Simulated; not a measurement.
An input:

```yaml
crystal:
  lattice:
    - [-1.2486555249, 1.2486533428, 1.7658159437]
    - [1.2486533428, -1.2486555249, 1.7658159437]
    - [1.2486555268, 1.2486555268, -1.7658199403]
  atoms:
    - { symbol: C, position: [1.058e-07, 0.9999998942, 1.0] }
    - { symbol: C, position: [0.7499998942, 0.2500001058, 0.5] }
hamiltonian:
  xc: lda
  pseudopotentials:
    kind: paw
    paw:
      C: "pseudopotentials/C.paw"
basis:
  ecutwfc: 420
  fft_grid_basis: typed
kpoints:
  mp_grid: { grid: [25, 25, 29], shift: [0, 0, 0] }
magnetization:
  spin_polarized: false
scf:
  occupations: { method: fermi_dirac, width: 0.1 }
```

Output

```
Warning: the atoms were moved onto the symmetric positions of the space group found under crystal.symmetry.tolerance 1.0e-5 (fractional; no operation is sought that the atoms, as they stand in a round, miss by more than twice it, and no atom is moved by as much as it), and the run uses the moved positions. Before a round's move an operation carried an atom to 7.47e-7 Å from where it should land, the largest such distance. Atom 0 (counting from 0) moved farthest, by 3.74e-7 Å; the longest move in fractions of the cell, of whichever atom, is 0.01 of the tolerance, in 1 round. To run the atoms as typed, lower crystal.symmetry.tolerance until the operations that they miss are no longer found, or set crystal.symmetry.detect: false (a key that needs symmetry detection or time reversal refuses this as the deck is read). The positions used, in the order of the run's atom list: position: [-2.0289086064700663e-19, 1.0, 1.0]; position: [0.75, 0.25, 0.5]; The lattice was moved too: crystal.lattice, of which some number shows no typed digit to judge by, misses the space group found at crystal.symmetry.tolerance 1.0e-5 by more than rounding, which is why this is a warning: the operation that it misses by the most changes a squared length by the fraction 6.27e-6, and from 1e-6 on that is taken for a strain and not for rounding. The run uses the lattice that is a stretch of the typed one, with no rotation, onto the one that keeps every operation to a double's rounding (on a very oblique basis the stretch itself rounds by more); the deck's lattice vector that moved farthest moved by 3.92e-6 Å. To run the lattice as typed, set crystal.symmetry.tolerance under 4.43e-6, the least fraction by which an operation that the lattice misses changes a squared length (the same key also sets how far an atom may lie from its image, so lowering it can lose operations that the atoms keep only within it), or set crystal.symmetry.detect: false, as for the atoms. crystal.lattice made exact, in Å and degrees: [[-1.2486535673536012, 1.2486553022495965, 1.765815943700248], [1.2486553022495965, -1.2486535673536012, 1.765815943700248], [1.2486535673533, 1.2486535673533, -1.765817170490382]]. Pasted over the deck's crystal.lattice, beside positions in fractional coordinates, it runs the same cell (given as lengths and angles, that cell in the form's own orientation, a rigid turn of the misfit's size from the one run here, for which a checkpoint.post_process_only pass over this run's state can be refused: where this run relaxes nothing, give such a pass this deck's own crystal.lattice, as typed; behind a relaxation, as crystal.lattice, the state's own cell, identity.cell in its checkpoint.json), and a matrix so pasted ends this notice, except on a very skew basis of the lattice, where the rounding of the pasted numbers themselves can read as a misfit: the cell is then moved again, and that move is told again. The lattice as run is in this notice's lattice.as_run_ang field (Run.prep()["deck_notices"] in Python, the deck_notice line of an events file, deck_notices of dft run --dry-run=json, or deck_notices in record.json in the deck's checkpoint.write directory).
Warning: 32 symmetry operations that the atoms keep within the bar at which the run's group was sought (crystal.symmetry.tolerance 1.0e-5, or twice it) were not taken beside the 16 unitary ones that the detection took (of a slab, those that keep its plane). If the more symmetric cell is meant, write the vectors of crystal.lattice to more decimals, or, with the positions in fractional coordinates, give it by lengths and angles (which lays the cell in the standard orientation, to which the deck's other Cartesian keys then refer), with the lengths that are meant to be equal typed equal, the angles likewise, and each angle that the symmetry fixes typed at its exact value (of a frozen-density pass: in the run whose state it reads). The detection then takes those 32 too, where the atoms keep them as a group. The lattice (crystal.lattice as typed, or as saved on a frozen-density pass laid at its state's geometry) misses each of them by more than the tolerance, the farthest off changing a squared length by the fraction 5.5e-5. The run does not impose them: its cell is that one, or, where this deck is also told that its lattice was moved onto its group, that cell laid onto the operations that were taken. If the cell is strained on purpose, what lies past the tolerance is rightly left out.
Warning: the record states the generating functional pbe (its physics header spells it `PBE`), which answers neither for hamiltonian.xc's functional nor for the lda family's — results may be inconsistent (PPs are generated against a specific XC)
Warning: crystal.symmetry: narrowed to the stabiliser of the k-point mesh — unitary ops 16 → 4; excluded 12 operations that carry a point of the 25×25×29 mesh (shift [0, 0, 0]) off the mesh (the run samples exactly the mesh kpoints.mp_grid names, as under crystal.symmetry.detect: false, and its converged state has the mesh's symmetry, not the crystal's; ε∞, the Born charges and the force constants of a linear response (`dielectric:` by the response, `phonons.method: dfpt`) are averaged over those of the crystal's operations that the state keeps within a tolerance, where `mesh_tensors`, `unaveraged_element` or `gamma_mean_max_change_ev_ang2` stands beside them; a row that `dielectric.field_direction` solves alone is averaged likewise, with nothing beside; a Γ-centred mesh of equal divisions is mapped onto itself by every operation and keeps the whole group, as does a half-shifted one under kpoints.further_shifts: images)
Engine: dft, aarch64-unknown-linux-gnu
Pseudopotentials: kind: paw
Pseudopotential: C, paw, valence charge 4, recommended cutoff 420 eV (normal) 
Functional definition: SPW92
  exchange = slater_x
  correlation = pw_c
Crystal: 2 atoms, lattice volume = 11.013 Å³
Basis set: ecut = 420 eV, 181 PW (Γ)
Bands: 8, of which v1, the nominal top of the filled ones, is band 4 counted from 1 (3 counted from 0)
Symmetry: 4 space group operations
k-points: 4719 of 18125
Non-local potential: C, projectors of the file, l = 0: 2, l = 1: 2, l = 2: 1
PAW form: soft (Blöchl's): semilocal exchange-correlation on the pseudo side does not see the compensation charge
PAW frozen core: C, regenerated for the run's functional, and the local potential with it (the file was generated under x = pbe(κ = 0.804, μ = 0.2195149727645171), c = pbe(β = 0.06672455060314922))
PAW one-centre angular grid: C, 110 points (default); XC on 64 Gauss nodes
Initial density: superposition of atomic densities (neutral atoms: chi_scale 0, normalization atom), corrected by the library's trained network
Initial wavefunctions: pseudopotential atomic-orbital guess
Functional: x = slater, c = lda
SCF iter   1: F=—  HF=-485.985919 eV  |F-HF|=—  |Δ(HF+E_count)|=         —  Δρ=7.50e-3  dr2=2.31e-3  ethr=1.77e-3  ⟨swp⟩=4.6  Hψ=243905  notcnv=0
SCF iter   2: F=—  HF=-485.985372 eV  |F-HF|=—  |Δ(HF+E_count)|=   5.47e-4  Δρ=3.53e-3  dr2=5.01e-4  ethr=2.89e-5  ⟨swp⟩=1.0  Hψ=75555  notcnv=0
SCF iter   3: F=—  HF=-485.985236 eV  |F-HF|=—  |Δ(HF+E_count)|=   1.36e-4  Δρ=9.98e-5  dr2=8.42e-7  ethr=6.26e-6  ⟨swp⟩=1.0  Hψ=37752  notcnv=0
SCF iter   4: F=—  HF=-485.985236 eV  |F-HF|=—  |Δ(HF+E_count)|=   3.08e-8  Δρ=3.42e-5  dr2=8.18e-8  ethr=1.05e-8  ⟨swp⟩=2.8  Hψ=56602  notcnv=0
iter 5 did not close the SCF: its close was put off for the readings that it lacked (scf_convergence_deferred on its scf_iter line)
SCF iter   5: F=-485.985235 eV  HF=-485.985235 eV  |F-HF|=6.46e-9  |Δ(HF+E_count)|=   1.39e-8  Δρ=1.08e-5  dr2=1.08e-8  ethr=1.02e-9  ⟨swp⟩=2.0  Hψ=56628  notcnv=0
SCF iter   6: F=-485.985235 eV  HF=-485.985235 eV  |F-HF|=2.45e-11  |Δ(HF+E_count)|=   4.69e-9  Δρ=9.39e-7  dr2=4.59e-11  ethr=1.35e-10  ⟨swp⟩=1.0  Hψ=114345  notcnv=0
SCF 1 converged in 6 iterations: F = -485.985235 eV  dr2 = 4.59e-11
SCF converged after 6 iterations
Free energy (F): -485.985235 eV
Harris-Foulkes:  -485.985235 eV  (|F-HF|=2.45e-11)
Internal energy: -485.985235 eV  (E = F + TS)
E sigma→0 (E₀):  -485.985235 eV
Fermi energy:    15.668823 eV
--- Per-component energies (eV) ---
  E_band       = 36.065551
  E_kinetic    = 186.506191
  E_local      = -122.217716  (includes V_loc(G=0)·N_el)
  E_nonlocal   = 55.777151
  E_hartree    = 26.158775
  E_xc         = -97.212190
  E_vxc        = -121.033833  (∫ρ·V_xc dr)
  E_paw        = -183.709047  (= ΣΔE_a)
  E_vpaw       = -15.283761  (= ΣTr[D̂ρ^β])
  E_aug_tail   = 0.000017  (compensation charges beyond the density's cutoff)
  E_ewald      = -351.414083
  E_core_change = 0.125665  (= ΣΔE_core)
  E_smearing   = -0.000000  (= −TS)
  E_closure    = 0.000000  (closes the sum)
  Σ components = -485.985235   (vs F -485.985235, Δ=0.00e0)
```

Cost: the run behind this (2 atoms in its input) needed 10 s (wall time) on 2 threads of Arm Neoverse V2. The host was shared, so the time is rough. The program was a development build.
